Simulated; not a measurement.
# Rb on Al(111): change of the work function, part 3 of 5

How does Rb on the hcp site change the work function of Al(111) as the layer fills?

Plane-wave DFT, PBE-D3(BJ), built-in PAW.

So far, work function, upper face (eV): step 2 (the clean slab) 4.00; step 3 (65 atoms, coverage 0.0625 ML, cell 4x4) 2.37.

## 4. Adsorbate added, k-mesh 4×4×1, coverage 0.111 ML

System of this step: Rb/Al(111). The cell holds 37 atoms: 36 Al and 1 Rb. Its edges and angles: a = 8.591 Å, b = 8.591 Å, c = 28.047 Å, α = 90.0°, β = 90.0°, γ = 60.0°. Vacuum lies along c.

Another coverage, to see how the dipoles act on each other as their distance changes.

Contents of input.yaml:

```yaml
crystal:
  lattice:
    - [8.5913473915, 0.0, 0.0]
    - [4.2956736957, 7.4403250937, 0.0]
    - [0.0, 0.0, 28.0472784142]
  atoms:
    - { symbol: Al, position: [0.0, 0.0, 0.3208867494] }
    - { symbol: Al, position: [0.1111111111, 0.1111111111, 0.4042555724] }
    - { symbol: Al, position: [0.2222222222, 0.2222222222, 0.4841018931] }
    - { symbol: Al, position: [0.0, 0.0, 0.5658800681] }
    - { symbol: Al, position: [0.0, 0.3333333333, 0.3208867494] }
    - { symbol: Al, position: [0.1111111111, 0.4444444444, 0.4042555724] }
    - { symbol: Al, position: [0.2222222222, 0.5555555556, 0.4841018931] }
    - { symbol: Al, position: [0.0, 0.3333333333, 0.5658800681] }
    - { symbol: Al, position: [0.0, 0.6666666667, 0.3208867494] }
    - { symbol: Al, position: [0.1111111111, 0.7777777778, 0.4042555724] }
    - { symbol: Al, position: [0.2222222222, 0.8888888889, 0.4841018931] }
    - { symbol: Al, position: [0.0, 0.6666666667, 0.5658800681] }
    - { symbol: Al, position: [0.3333333333, 0.0, 0.3208867494] }
    - { symbol: Al, position: [0.4444444444, 0.1111111111, 0.4042555724] }
    - { symbol: Al, position: [0.5555555556, 0.2222222222, 0.4841018931] }
    - { symbol: Al, position: [0.3333333333, 0.0, 0.5658800681] }
    - { symbol: Al, position: [0.3333333333, 0.3333333333, 0.3208867494] }
    - { symbol: Al, position: [0.4444444444, 0.4444444444, 0.4042555724] }
    - { symbol: Al, position: [0.5555555556, 0.5555555556, 0.4841018931] }
    - { symbol: Al, position: [0.3333333333, 0.3333333333, 0.5658800681] }
    - { symbol: Al, position: [0.3333333333, 0.6666666667, 0.3208867494] }
    - { symbol: Al, position: [0.4444444444, 0.7777777778, 0.4042555724] }
    - { symbol: Al, position: [0.5555555556, 0.8888888889, 0.4841018931] }
    - { symbol: Al, position: [0.3333333333, 0.6666666667, 0.5658800681] }
    - { symbol: Al, position: [0.6666666667, 0.0, 0.3208867494] }
    - { symbol: Al, position: [0.7777777778, 0.1111111111, 0.4042555724] }
    - { symbol: Al, position: [0.8888888889, 0.2222222222, 0.4841018931] }
    - { symbol: Al, position: [0.6666666667, 0.0, 0.5658800681] }
    - { symbol: Al, position: [0.6666666667, 0.3333333333, 0.3208867494] }
    - { symbol: Al, position: [0.7777777778, 0.4444444444, 0.4042555724] }
    - { symbol: Al, position: [0.8888888889, 0.5555555556, 0.4841018931] }
    - { symbol: Al, position: [0.6666666667, 0.3333333333, 0.5658800681] }
    - { symbol: Al, position: [0.6666666667, 0.6666666667, 0.3208867494] }
    - { symbol: Al, position: [0.7777777778, 0.7777777778, 0.4042555724] }
    - { symbol: Al, position: [0.8888888889, 0.8888888889, 0.4841018931] }
    - { symbol: Al, position: [0.6666666667, 0.6666666667, 0.5658800681] }
    - { symbol: Rb, position: [0.2222222222, 0.2222222222, 0.6791132506] }
kpoints:
  mp_grid: { grid: [4, 4, 1] }
hamiltonian:
  xc: pbe
  dispersion: d3bj
scf:
  occupations: { method: fermi_dirac, width: 0.1 }
  convergence: { dr2_threshold: 1.0e-08 }
efield:
  axis: 3
  dipole_correction: true
  ramp_position: 0.97
  ramp_width: 0.06
relax:
  f_tol: 0.02
  max_steps: 60
  constraints:
    - { sites: [0, 1, 4, 5, 8, 9, 12, 13, 16, 17, 20, 21, 24, 25, 28, 29, 32, 33] }
output:
  bader: true
  write_potential: true
  write_density: true
  volumetric_format: npy
```

Command:

```bash
$ dft run input.yaml --threads 4 --pin off --max-ram 6144MiB --backend cpu --events-out ev --progress --plain --runs-dir out
```

Numbers of over 12 decimals in the logs are rounded to 6 here.

The program printed:

```text
[...]
Crystal: 37 atoms, lattice volume = 1792.850 Å³
Basis set: ecut = 420 eV, 35043 PW (Γ), exchange–correlation on 120×120×384 points (8 copies of the dense FFT grid, shifted against one another)
Bands: 96, of which v1, the nominal top of the filled ones, is band 59 counted from 1 (58 counted from 0)
Symmetry: 6 space group operations
[...]
k-points: 4 of 16 (time reversal used)
[...]
SCF iter   1: F=—  HF=-22620.973894 eV  |F-HF|=—  |Δ(HF+E_count)|=         —  Δρ=1.32e-3  dr2=2.98e-1  ethr=1.77e-3  p=0.928 e·Å  D=9.37e-2 V/Å  ΔV_dip=-2.63 eV  dr2_dipole=4.75e-2  V_vac-E_F(+/−)=1.31/3.94 eV  ⟨swp⟩=20.0  Hψ=3759  notcnv=0  defer=3
[...]
SCF iter   8: F=-22620.943722 eV  HF=-22620.943722 eV  |F-HF|=3.57e-10  |Δ(HF+E_count)|=   2.16e-8  Δρ=4.02e-7  dr2=7.95e-9  ethr=8.55e-12  p=0.856 e·Å  D=8.64e-2 V/Å  ΔV_dip=-2.42 eV  dr2_dipole=1.27e-10  V_vac-E_F(+/−)=1.62/4.04 eV  ⟨swp⟩=11.5  Hψ=2965  notcnv=0
SCF 1 converged in 8 iterations: F = -22620.943722 eV  dr2 = 7.95e-9
[...]
relax step   1: F+E_penalty+E_count = -22620.94372215 eV  Δ(F+E_penalty+E_count) = +0.000e0 eV  max|allowed force component| = 1.507e-1 eV/Å  Δτ_max = 0.0000 Å  (8 SCF iters, accepted)
[...]
SCF iter   7: F=-22620.963402 eV  HF=-22620.963402 eV  |F-HF|=2.08e-9  |Δ(HF+E_count)|=   6.20e-8  Δρ=3.50e-7  dr2=8.01e-9  ethr=8.55e-12  p=0.850 e·Å  D=8.58e-2 V/Å  ΔV_dip=-2.41 eV  dr2_dipole=2.08e-9  V_vac-E_F(+/−)=1.64/4.05 eV  ⟨swp⟩=9.2  Hψ=2925  notcnv=0
SCF 2 converged in 7 iterations: F = -22620.963402 eV  dr2 = 8.01e-9
relax step   2: F+E_penalty+E_count = -22620.96340192 eV  Δ(F+E_penalty+E_count) = -1.968e-2 eV  max|allowed force component| = 1.154e-1 eV/Å  Δτ_max = 0.0495 Å  (7 SCF iters, accepted)
SCF iter   1: F=—  HF=-22620.968788 eV  |F-HF|=—  |Δ(HF+E_count)|=         —  Δρ=2.68e-4  dr2=3.46e-3  ethr=1.20e-4  p=0.850 e·Å  D=8.58e-2 V/Å  ΔV_dip=-2.41 eV  dr2_dipole=4.49e-4  V_vac-E_F(+/−)=1.65/4.05 eV  ⟨swp⟩=3.2  Hψ=942  notcnv=0  defer=6
[...]
SCF iter   7: F=-22620.968232 eV  HF=-22620.968232 eV  |F-HF|=5.93e-9  |Δ(HF+E_count)|=   2.49e-8  Δρ=3.45e-7  dr2=8.28e-9  ethr=8.55e-12  p=0.839 e·Å  D=8.47e-2 V/Å  ΔV_dip=-2.37 eV  dr2_dipole=9.06e-10  V_vac-E_F(+/−)=1.68/4.05 eV  ⟨swp⟩=9.0  Hψ=2869  notcnv=0
SCF 3 converged in 7 iterations: F = -22620.968232 eV  dr2 = 8.28e-9
relax step   3: F+E_penalty+E_count = -22620.96823160 eV  Δ(F+E_penalty+E_count) = -4.830e-3 eV  max|allowed force component| = 1.282e-2 eV/Å  Δτ_max = 0.0647 Å  (7 SCF iters, accepted)
[...]
WARN: The input density's exchange-correlation potential varies sharply where the density is thin. Do not read a vacuum level from v_tot or v_xc, or from such a field of the output density. On a cell that repeats whose density bears no net charge and no dipole along the vacuum's axis use v_es (v_loc + v_h of the components); under efield.dipole_correction with no amplitude use v_es + v_field, which holds any external [...]
SCF converged after 7 iterations
Free energy (F): -22620.968232 eV
[...]
Internal energy: -22620.402177 eV  (E = F + TS)
E sigma→0 (E₀):  -22620.685204 eV
Entropy (-TS):   -0.566054 eV (-15.299 meV/atom)
Fermi energy:    0.962431 eV
Dipole field:    D = 0.084653 V/Å  (p = 0.838733 e·Å, saw-weighted, corrected)
Work function:   Φ+ = 1.6787 eV   Φ− = 4.0530 eV
[...]
--- Forces (eV/Å), atoms counted from 1 ---
  atom   1  Al     0.00789293     0.00455699     0.09039553
  atom   2  Al    -0.00531952    -0.00307123    -0.09395799
  atom   3  Al    -0.00000000     0.00000000    -0.00249419
  atom   4  Al     0.00004460     0.00002575    -0.00196420
  atom   5  Al     0.00815862    -0.00471038     0.07186804
  atom   6  Al    -0.00000000     0.00614245    -0.09395799
  atom   7  Al     0.00040393    -0.00241696     0.00016843
  atom   8  Al     0.00150058    -0.00086636     0.00202725
  atom   9  Al     0.00000000    -0.00911397     0.09039553
  atom  10  Al    -0.01932832     0.01115921    -0.08564464
  atom  11  Al     0.00229511     0.00085867     0.00016843
  atom  12  Al     0.00000000    -0.00005150    -0.00196420
  atom  13  Al    -0.00000000     0.00942077     0.07186804
  atom  14  Al     0.00531952    -0.00307123    -0.09395799
  atom  15  Al    -0.00189119     0.00155829     0.00016843
  atom  16  Al    -0.00000000     0.00173272     0.00202725
  atom  17  Al    -0.00815862    -0.00471038     0.07186804
  atom  18  Al    -0.00756931    -0.00437014    -0.06703611
  atom  19  Al    -0.00000000     0.00000000    -0.00196257
  atom  20  Al    -0.00150058    -0.00086636     0.00202725
  atom  21  Al    -0.00139559     0.00080575     0.09246197
  atom  22  Al    -0.00000000     0.00874029    -0.06703611
  atom  23  Al    -0.00229511     0.00085867     0.00016843
  atom  24  Al    -0.00028880     0.00016674    -0.00328774
  atom  25  Al    -0.00789293     0.00455699     0.09039553
  atom  26  Al     0.00000000    -0.02231843    -0.08564464
  atom  27  Al     0.00189119     0.00155829     0.00016843
  atom  28  Al    -0.00004460     0.00002575    -0.00196420
  atom  29  Al     0.00000000    -0.00161149     0.09246197
  atom  30  Al     0.00756931    -0.00437014    -0.06703611
  atom  31  Al    -0.00040393    -0.00241696     0.00016843
  atom  32  Al     0.00000000    -0.00033348    -0.00328774
  atom  33  Al     0.00139559     0.00080575     0.09246197
  atom  34  Al     0.01932832     0.01115921    -0.08564464
  atom  35  Al    -0.00000000     0.00000000     0.00169656
  atom  36  Al     0.00028880     0.00016674    -0.00328774
  atom  37  Rb    -0.00000000     0.00000000    -0.01281963
  max |Σ_I F_I| component: 1.71e-5 eV/Å
--- Band table (eV) ---
  k-point 0: bands = [... 55 lower, 0.3865, 0.4890, 0.4890, 0.5039, 0.5106, 0.5106, 0.5254, 1.2790, ... 33 higher]
  k-point 1: bands = [... 55 lower, 0.6192, 0.6283, 0.7534, 0.7563, 0.7630, 0.9132, 0.9251, 1.4836, ... 33 higher]
  k-point 2: bands = [... 55 lower, 0.9711, 1.0550, 1.1089, 1.1689, 1.1880, 1.1925, 1.1954, 1.8272, ... 33 higher]
  k-point 3: bands = [... 55 lower, 0.8562, 0.9579, 0.9747, 1.2423, 1.2624, 1.3631, 1.4240, 1.4666, ... 33 higher]
--- Relaxed structure (3 steps of the walk, 3 accepted, 0 SCFs on fresh bases) ---
  F+E_penalty+E_count = -22620.96823160 eV   max|allowed force component| = 1.282e-2 eV/Å
  atoms:
[...]
- { symbol: Al, position: [0.111111, 0.111111, 0.404256] }
    - { symbol: Al, position: [0.222222, 0.222222, 0.483989] }
    - { symbol: Al, position: [0.000176186, 0.000176186, 0.567984] }
    - { symbol: Al, position: [2.2222196305321518e-11, 0.333333, 0.320887] }
    - { symbol: Al, position: [0.111111, 0.444444, 0.404256] }
    - { symbol: Al, position: [0.221332, 0.556833, 0.484546] }
    - { symbol: Al, position: [-0.0027622, 0.334714, 0.564827] }
    - { symbol: Al, position: [-1.1111167541599798e-11, 0.666667, 0.320887] }
    - { symbol: Al, position: [0.111111, 0.777778, 0.404256] }
    - { symbol: Al, position: [0.221332, 0.888502, 0.484546] }
    - { symbol: Al, position: [0.000176186, 0.666314, 0.567984] }
    - { symbol: Al, position: [0.333333, 2.2222228436776168e-11, 0.320887] }
    - { symbol: Al, position: [0.444444, 0.111111, 0.404256] }
    - { symbol: Al, position: [0.556833, 0.221332, 0.484546] }
    - { symbol: Al, position: [0.334714, -0.0027622, 0.564827] }
    - { symbol: Al, position: [0.333333, 0.333333, 0.320887] }
    - { symbol: Al, position: [0.444444, 0.444444, 0.404256] }
    - { symbol: Al, position: [0.555556, 0.555556, 0.484629] }
    - { symbol: Al, position: [0.334714, 0.334714, 0.564827] }
    - { symbol: Al, position: [0.333333, 0.666667, 0.320887] }
    - { symbol: Al, position: [0.444444, 0.777778, 0.404256] }
    - { symbol: Al, position: [0.556833, 0.888502, 0.484546] }
    - { symbol: Al, position: [0.333358, 0.666654, 0.567243] }
    - { symbol: Al, position: [0.666667, -1.1111107654569529e-11, 0.320887] }
    - { symbol: Al, position: [0.777778, 0.111111, 0.404256] }
    - { symbol: Al, position: [0.888502, 0.221332, 0.484546] }
    - { symbol: Al, position: [0.666314, 0.000176186, 0.567984] }
    - { symbol: Al, position: [0.666667, 0.333333, 0.320887] }
    - { symbol: Al, position: [0.777778, 0.444444, 0.404256] }
    - { symbol: Al, position: [0.888502, 0.556833, 0.484546] }
    - { symbol: Al, position: [0.666654, 0.333358, 0.567243] }
    - { symbol: Al, position: [0.666667, 0.666667, 0.320887] }
    - { symbol: Al, position: [0.777778, 0.777778, 0.404256] }
    - { symbol: Al, position: [0.888889, 0.888889, 0.485096] }
    - { symbol: Al, position: [0.666654, 0.666654, 0.567243] }
    - { symbol: Rb, position: [0.222222, 0.222222, 0.675040] }
--- Bader charges: 37 sites ---
  site symbol  charge [e]  shift [e]
     0     Al      0.0211     0.0000
     1     Al     -0.0210     0.0000
     2     Al     -0.0003     0.0000
     3     Al     -0.0332     0.0000
     4     Al      0.0187     0.0000
     5     Al     -0.0210     0.0000
     6     Al     -0.0155     0.0000
     7     Al     -0.1209     0.0000
     8     Al      0.0211     0.0000
     9     Al     -0.0220     0.0000
    10     Al     -0.0155     0.0000
    11     Al     -0.0333     0.0000
    12     Al      0.0187     0.0000
    13     Al     -0.0210     0.0000
    14     Al     -0.0155     0.0000
    15     Al     -0.1209     0.0000
    16     Al      0.0187     0.0000
    17     Al     -0.0249     0.0000
    18     Al     -0.0195     0.0000
    19     Al     -0.1209     0.0000
    20     Al      0.0228     0.0000
    21     Al     -0.0249     0.0000
    22     Al     -0.0155     0.0000
    23     Al     -0.0254     0.0000
    24     Al      0.0211     0.0000
    25     Al     -0.0220     0.0000
    26     Al     -0.0155     0.0000
    27     Al     -0.0332     0.0000
    28     Al      0.0228     0.0000
    29     Al     -0.0249     0.0000
    30     Al     -0.0155     0.0000
    31     Al     -0.0253     0.0000
    32     Al      0.0228     0.0000
    33     Al     -0.0220     0.0000
    34     Al     -0.0293     0.0000
    35     Al     -0.0253     0.0000
    36     Rb      0.6960     0.0000
  estimated error of the sums over rays = 3.1e-4 e
```

It took 88 s on 4 threads of Intel Xeon 6975P-C (Granite Rapids), shared host; peak memory 3.3 GiB; 5.4 min of CPU time.

Step by step:

```tsv
step	energy less that of the first step (eV)	largest force component (eV/Å)
1	0.0000	0.1507
2	-0.0197	0.1154
3	-0.0245	0.0128
```

Forces are held to the 6 operations that the run works with; a distortion that breaks them can't arise in this run.

The atoms that moved most (Å):

```tsv
atom	dx	dy	dz	length
Rb37	0.000	0.000	-0.114	0.114
Al4	0.002	0.001	0.059	0.059
Al28	-0.002	0.001	0.059	0.059
Al12	0.000	-0.003	0.059	0.059
Al32	0.000	0.000	0.038	0.038
Al24	0.000	0.000	0.038	0.038
Al36	0.000	0.000	0.038	0.038
Al8	-0.018	0.010	-0.030	0.036
```

The relaxed structure:

```cif
data_structure
_symmetry_space_group_name_H-M 'P 1'
_symmetry_Int_Tables_number 1
_cell_length_a 8.5913
_cell_length_b 8.5913
_cell_length_c 28.0473
_cell_angle_alpha 90.000
_cell_angle_beta 90.000
_cell_angle_gamma 60.000
_cell_volume 1792.85
loop_
_atom_site_label
_atom_site_type_symbol
_atom_site_fract_x
_atom_site_fract_y
_atom_site_fract_z
_atom_site_occupancy
Al1 Al 0.00000 0.00000 0.32089 1
Al2 Al 0.11111 0.11111 0.40426 1
Al3 Al 0.22222 0.22222 0.48399 1
Al4 Al 0.00018 0.00018 0.56798 1
Al5 Al 0.00000 0.33333 0.32089 1
Al6 Al 0.11111 0.44444 0.40426 1
Al7 Al 0.22133 0.55683 0.48455 1
Al8 Al 0.99724 0.33471 0.56483 1
Al9 Al 0.00000 0.66667 0.32089 1
Al10 Al 0.11111 0.77778 0.40426 1
Al11 Al 0.22133 0.88850 0.48455 1
Al12 Al 0.00018 0.66631 0.56798 1
Al13 Al 0.33333 0.00000 0.32089 1
Al14 Al 0.44444 0.11111 0.40426 1
Al15 Al 0.55683 0.22133 0.48455 1
Al16 Al 0.33471 0.99724 0.56483 1
Al17 Al 0.33333 0.33333 0.32089 1
Al18 Al 0.44444 0.44444 0.40426 1
Al19 Al 0.55556 0.55556 0.48463 1
Al20 Al 0.33471 0.33471 0.56483 1
Al21 Al 0.33333 0.66667 0.32089 1
Al22 Al 0.44444 0.77778 0.40426 1
Al23 Al 0.55683 0.88850 0.48455 1
Al24 Al 0.33336 0.66665 0.56724 1
Al25 Al 0.66667 0.00000 0.32089 1
Al26 Al 0.77778 0.11111 0.40426 1
Al27 Al 0.88850 0.22133 0.48455 1
Al28 Al 0.66631 0.00018 0.56798 1
Al29 Al 0.66667 0.33333 0.32089 1
Al30 Al 0.77778 0.44444 0.40426 1
Al31 Al 0.88850 0.55683 0.48455 1
Al32 Al 0.66665 0.33336 0.56724 1
Al33 Al 0.66667 0.66667 0.32089 1
Al34 Al 0.77778 0.77778 0.40426 1
Al35 Al 0.88889 0.88889 0.48510 1
Al36 Al 0.66665 0.66665 0.56724 1
Rb37 Rb 0.22222 0.22222 0.67504 1
```

Numbers from this step:

```yaml
energy_at_zero_smearing: -22620.6852 eV
work_function_upper_face: 1.679 eV
work_function_lower_face: 4.053 eV
dipole_along_the_normal: 0.8387 e·Å
step_between_the_vacuum_levels: -2.374 eV
```

The relaxation took 3 steps and lowered the energy by 0.025 eV; the largest force on the free atoms ends at 0.013 eV/Å.

The covered face has 1.68 eV, -2.32 eV against the clean one; the bare back face has moved by +0.07 eV, a measure of how thin the slab is.

## 5. The covered slab, k-mesh 6×6×1, coverage 0.25 ML

System of this step: Rb/Al(111). The cell holds 17 atoms: 16 Al and 1 Rb. Cell: a = 5.728 Å, b = 5.728 Å, c = 28.047 Å, α = 90.0°, β = 90.0°, γ = 60.0°. Vacuum lies along c.

Another coverage, to see how the dipoles act on each other as their distance changes.

Contents of input.yaml:

```yaml
crystal:
  lattice:
    - [5.7275649276, 0.0, 0.0]
    - [2.8637824638, 4.9602167292, 0.0]
    - [0.0, 0.0, 28.0472784142]
  atoms:
    - { symbol: Al, position: [0.0, 0.0, 0.3208867494] }
    - { symbol: Al, position: [0.1666666667, 0.1666666667, 0.4042555724] }
    - { symbol: Al, position: [0.3333333333, 0.3333333333, 0.4841018931] }
    - { symbol: Al, position: [0.0, 0.0, 0.5658800681] }
    - { symbol: Al, position: [0.0, 0.5, 0.3208867494] }
    - { symbol: Al, position: [0.1666666667, 0.6666666667, 0.4042555724] }
    - { symbol: Al, position: [0.3333333333, 0.8333333333, 0.4841018931] }
    - { symbol: Al, position: [0.0, 0.5, 0.5658800681] }
    - { symbol: Al, position: [0.5, 0.0, 0.3208867494] }
    - { symbol: Al, position: [0.6666666667, 0.1666666667, 0.4042555724] }
    - { symbol: Al, position: [0.8333333333, 0.3333333333, 0.4841018931] }
    - { symbol: Al, position: [0.5, 0.0, 0.5658800681] }
    - { symbol: Al, position: [0.5, 0.5, 0.3208867494] }
    - { symbol: Al, position: [0.6666666667, 0.6666666667, 0.4042555724] }
    - { symbol: Al, position: [0.8333333333, 0.8333333333, 0.4841018931] }
    - { symbol: Al, position: [0.5, 0.5, 0.5658800681] }
    - { symbol: Rb, position: [0.3333333333, 0.3333333333, 0.6791132506] }
kpoints:
  mp_grid: { grid: [6, 6, 1] }
hamiltonian:
  xc: pbe
  dispersion: d3bj
scf:
  occupations: { method: fermi_dirac, width: 0.1 }
  convergence: { dr2_threshold: 1.0e-08 }
efield:
  axis: 3
  dipole_correction: true
  ramp_position: 0.97
  ramp_width: 0.06
relax:
  f_tol: 0.02
  max_steps: 60
  constraints: [{ sites: [0, 1, 4, 5, 8, 9, 12, 13] }]
output:
  bader: true
  dos: { projected: true, e_range: [-8, 4] }
  write_potential: true
  write_density: true
  volumetric_format: npy
  elf: true
```

The program printed:

```text
[...]
Crystal: 17 atoms, lattice volume = 796.822 Å³
Basis set: ecut = 420 eV, 15693 PW (Γ), exchange–correlation on 80×80×384 points (8 copies of the dense FFT grid, shifted against one another)
Bands: 46, of which v1, the nominal top of the filled ones, is band 29 counted from 1 (28 counted from 0)
Symmetry: 6 space group operations
[...]
2     Al     -0.0215     0.0000
     3     Al     -0.0917     0.0000
     4     Al      0.0235     0.0000
     5     Al     -0.0255     0.0000
     6     Al     -0.0146     0.0000
     7     Al     -0.1184     0.0000
[...]
13     Al     -0.0337     0.0000
    14     Al     -0.0146     0.0000
    15     Al     -0.1184     0.0000
    16     Rb      0.5256     0.0000
  estimated error of the sums over rays = 3.1e-4 e
[key lines of the parts left out:]
SCF converged after 5 iterations
Free energy (F): -11869.365274 eV
Fermi energy:    1.205899 eV
Dipole field:    D = 0.073916 V/Å  (p = 0.325489 e·Å, saw-weighted, corrected)
Work function:   Φ+ = 1.9360 eV   Φ− = 4.0092 eV
```

Elapsed: 38 s, on 4 threads; peak memory 1.3 GiB; 2.5 min of CPU time.

Step by step:

```tsv
step	energy less that of the first step (eV)	largest force component (eV/Å)
1	0.0000	0.1922
2	-0.0136	0.0717
3	-0.0159	0.0273
4	-0.0161	0.0123
```

The run keeps the 6 symmetry operations that it works with, so distortions that break them were not tested.

The atoms that moved most (Å):

```tsv
atom	dx	dy	dz	length
Al4	0.000	0.000	0.108	0.108
Rb17	0.000	0.000	-0.056	0.056
Al16	0.012	0.007	-0.028	0.031
Al12	0.000	-0.014	-0.028	0.031
Al8	-0.012	0.007	-0.028	0.031
Al7	-0.011	0.006	0.009	0.015
Al11	0.000	-0.013	0.009	0.015
Al15	0.011	0.006	0.009	0.015
```

Running mean over 2.338 Å of the planar mean; the ramp of the sawtooth is left out. The electron's electrostatic potential energy less the Fermi level by z:

```tsv
z (Å)	electron's electrostatic potential energy less the Fermi level (eV)
4	4.01
5	4.00
6	3.92
7	2.92
8	-1.36
9	-4.39
10	-4.57
11	-4.61
12	-4.93
13	-4.91
14	-4.72
15	-4.74
16	-4.30
17	-1.39
18	-0.701
19	-2.21
20	-1.19
21	1.27
22	1.75
23	1.88
24	1.92
```

The relaxation took 4 steps and lowered the energy by 0.016 eV; the largest force on the free atoms ends at 0.012 eV/Å.

By hand: a sheet of dipoles makes a step −p/(ε₀A) in the electron's potential. With e/ε₀ = 180.95 V·Å, p = 0.3255 e·Å and A = 28.41 Å², that is −180.95 × (0.3255) / 28.41 = -2.073 eV, and the two vacuum levels of the run differ by -2.073 eV.

The covered face has 1.94 eV, -2.06 eV against the clean one; the bare back face has moved by +0.03 eV, a measure of how thin the slab is.

## 6. Work function against coverage

This step: plane-wave DFT, PBE-D3(BJ), built-in PAW; work function against coverage.

The runs are now put side by side.

Numbers from this step:

```yaml
work_function_of_the_clean_face: 3.995 eV
largest_change_of_the_work_function: -2.317 eV
```

The work function of the covered face by coverage:

```tsv
coverage (adsorbates/nm²)	work function of the covered face (eV)
0.00	4.00
0.88	2.37
1.56	1.68
3.52	1.94
```

The dipole per adsorbate comes from the change of the cell's dipole. Coverage, by row:

```tsv
coverage (1/nm²)	coverage (ML)	work function (eV)	change (eV)	dipole per adsorbate, positive end outwards (debye)	mean height of the added atoms over the highest substrate atom (Å)
0.88	0.0625	2.37	-1.626	5.035	3.055
1.564	0.1111	1.679	-2.317	4.052	3.003
3.52	0.25	1.936	-2.059	1.574	3.012
```

(Part 3 of 5 ends here.)

[Logs are printed without paths, hosts, clocks, repeated set-up lines and the standing remarks that a program may print on its own settings, such as how far it seeks lower states.]

[Hosts, paths, dates, database ids (printed as entryN), source tags and the programs' standing remarks are cut or masked in the printed files.]

[Maps of the electrostatic potential energy from the program leave out the sawtooth potential of an applied field or a dipole correction, so their vacuum need not be flat; planar profiles and work functions include it.]
